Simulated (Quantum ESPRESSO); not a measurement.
# SiSe2: projected density of states with optB88-vdW

Crystal: SiSe2.

```xyz
3
Lattice="0.0000 3.2965 3.2965 3.2965 0.0000 3.2965 3.2965 3.2965 0.0000" Properties=species:S:1:pos:R:3 pbc="T T T"
Si    0.0000    0.0000    0.0000
Se    4.9448    4.9448    4.9448
Se    1.6483    1.6483    1.6483
```

The cell was built by a generator and needn't be a form met in nature.

* Program: Quantum ESPRESSO 7.5
* Task: projected density of states
* Functional: optB88-vdW
* Potentials or basis: GBRV 1.5 PBE
* Cutoff: 612 eV
* Density cutoff: 4898 eV
* k mesh: 7 × 7 × 7
* Occupations: methfessel-paxton, width 0.136 eV
* Spin: no spin polarisation
* Mixing beta: 0.5
* Most SCF iterations: 120
* SCF threshold: 6e-10 Ry
* Dos occupations: tetrahedra_opt

```
Pressure               : -3.3 GPa
Band gap on the k mesh : none (metal or under the smearing width)
```

Levels at points of the mesh, in eV from the Fermi level:
```
           k point  band 5  band 6  band 7  band 8  band 9  band 10  band 11  band 12
(0.00, 0.00, 0.00)   -3.05   -3.05   -1.51   -1.51   -1.51     1.94     1.94     1.94
```

States per cell in windows of 1 eV (zero at the Fermi level; states under -8 eV left out):
| from (eV) | total | Se#2 p wfc2 | Se#3 p wfc2 | Si#1 p wfc2 | Si#1 s wfc1 | Se#2 s wfc1 | Se#3 s wfc1 |
| --- | --- | --- | --- | --- | --- | --- | --- |
| -8.0 | 1.13 | 0.20 | 0.20 | 0.02 | 0.66 | 0.02 | 0.02 |
| -7.0 | 0.60 | 0.08 | 0.08 | 0.02 | 0.36 | 0.03 | 0.03 |
| -6.0 | 0.27 | 0.05 | 0.05 | 0.04 | 0.11 | 0.01 | 0.01 |
| -5.0 | 1.81 | 0.65 | 0.65 | 0.44 | 0.03 | 0.02 | 0.02 |
| -4.0 | 2.15 | 0.79 | 0.79 | 0.48 | 0.02 | 0.03 | 0.03 |
| -3.0 | 1.53 | 0.56 | 0.56 | 0.31 | 0.02 | 0.03 | 0.03 |
| -2.0 | 1.86 | 0.73 | 0.73 | 0.20 | 0.12 | 0.02 | 0.02 |
| -1.0 | 2.64 | 1.05 | 1.05 | 0.17 | 0.29 | 0.01 | 0.01 |
| 0.0 | 1.92 | 0.82 | 0.82 | 0.05 | 0.19 | 0.00 | 0.00 |
| 1.0 | 0.31 | 0.05 | 0.05 | 0.17 | 0.00 | 0.01 | 0.01 |
| 2.0 | 1.20 | 0.17 | 0.17 | 0.71 | 0.00 | 0.02 | 0.02 |
| 3.0 | 2.99 | 0.42 | 0.42 | 1.72 | 0.01 | 0.04 | 0.04 |
| 4.0 | 1.55 | 0.24 | 0.24 | 0.93 | 0.00 | 0.02 | 0.02 |
| 5.0 | 0.02 | 0.00 | 0.00 | 0.00 | 0.00 | 0.00 | 0.00 |
| 6.0 | 1.63 | 0.02 | 0.02 | 0.13 | 0.01 | 0.00 | 0.00 |
| 7.0 | 1.28 | 0.01 | 0.01 | 0.05 | 0.00 | 0.00 | 0.00 |

Wall time 3.8 min on 1 thread of Intel(R) Xeon(R) Platinum 8488C (Sapphire Rapids), on a shared host, peak memory 0.25 GiB.

Caveat: the potentials were made for another functional, which shifts forces and pressure.
